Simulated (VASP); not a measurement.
CuCl in VASP 6.6.1, single-point calculation

INCAR

```
SIGMA = 0.02
ISMEAR = -1
NELM = 62
LASPH = .TRUE.
PREC = Accurate
LWAVE = .FALSE.
EDIFF = 1E-5
ENCUT = 520
GGA = AM
IBRION = -1
NBANDS = 16
NSW = 0
LCHARG = .FALSE.
ISIF = 2
LREAL = .FALSE.
```

KPOINTS

```
KPOINTS created by Atomic Simulation Environment
0
Gamma
8 8 8
0 0 0
```

POSCAR

```
Cu Cl
 1.0000000000000000
     0.0133937809000000    2.6787561796000001    2.6787561796000001
     2.6787561796000001    0.0133937809000000    2.6787561796000001
     2.6921499605000001    2.6921499605000001    0.0000000000000000
 Cu  Cl
   1   1
Cartesian
 -0.0000000000000000 -0.0000000000000000  0.0086490049873686
  1.3460749802500003  1.3460749802500003  1.3307290848126314
```

The recommended PBE PAW datasets give the neutral cell 18 valence electrons.

Command

```
mpirun -np 1 vasp_std
```

**Question.** Predict the outcome of this run.

**Answer.** It converged. Results: gap between bands v and c on the k mesh 0.60 eV; least direct gap on the k mesh 0.60 eV; pressure -1.1 GPa. Band v is the last that the valence electrons fill when counted band by band, and c is the next.

OSZICAR

```
N       E                     dE             d eps       ncg     rms          rms(c)
DAV:   1     0.113316563901E+03    0.11332E+03   -0.84697E+03  3072   0.138E+03
DAV:   2     0.220851780275E+01   -0.11111E+03   -0.10078E+03  3376   0.263E+02
DAV:   3    -0.658425044032E+01   -0.87928E+01   -0.86730E+01  3888   0.768E+01
DAV:   4    -0.680034167909E+01   -0.21609E+00   -0.21585E+00  3816   0.117E+01
DAV:   5    -0.680856278367E+01   -0.82211E-02   -0.82207E-02  4328   0.250E+00    0.574E+00
DAV:   6    -0.668487090087E+01    0.12369E+00   -0.16763E+00  3360   0.354E+01    0.340E+00
DAV:   7    -0.659070074981E+01    0.94170E-01   -0.48816E-01  3264   0.194E+01    0.188E+00
DAV:   8    -0.658930478162E+01    0.13960E-02   -0.16225E-02  4304   0.112E+00    0.575E-01
DAV:   9    -0.658907308026E+01    0.23170E-03   -0.33556E-03  4032   0.158E+00    0.575E-02
DAV:  10    -0.658921888367E+01   -0.14580E-03   -0.44633E-04  4824   0.355E-01    0.256E-02
DAV:  11    -0.658927742335E+01   -0.58540E-04   -0.98384E-05  3392   0.930E-02    0.111E-02
DAV:  12    -0.658927588891E+01    0.15344E-05   -0.19318E-06  3272   0.294E-02
   1 F= -.65892759E+01 E0= -.65892759E+01  d E =-.117629E-08
```

Standard output (part)

```
POSCAR found type information on POSCAR CuCl
 POSCAR found :  2 types and       2 ions
 LDA part: xc-table for (Slater+PW92), standard interpolation
 POSCAR, INCAR and KPOINTS ok, starting setup
 WAVECAR not read
 entering main loop
```

On sound settings PBE gives a gap of 0.59 eV on its mesh and a pressure of 2.1 GPa for the intended cell.

The VASP run behind this (2 atoms in its input) took 38 s (wall time) on one MPI rank of Intel Xeon Platinum 8488C. The host was shared with other jobs, which can slow a run.
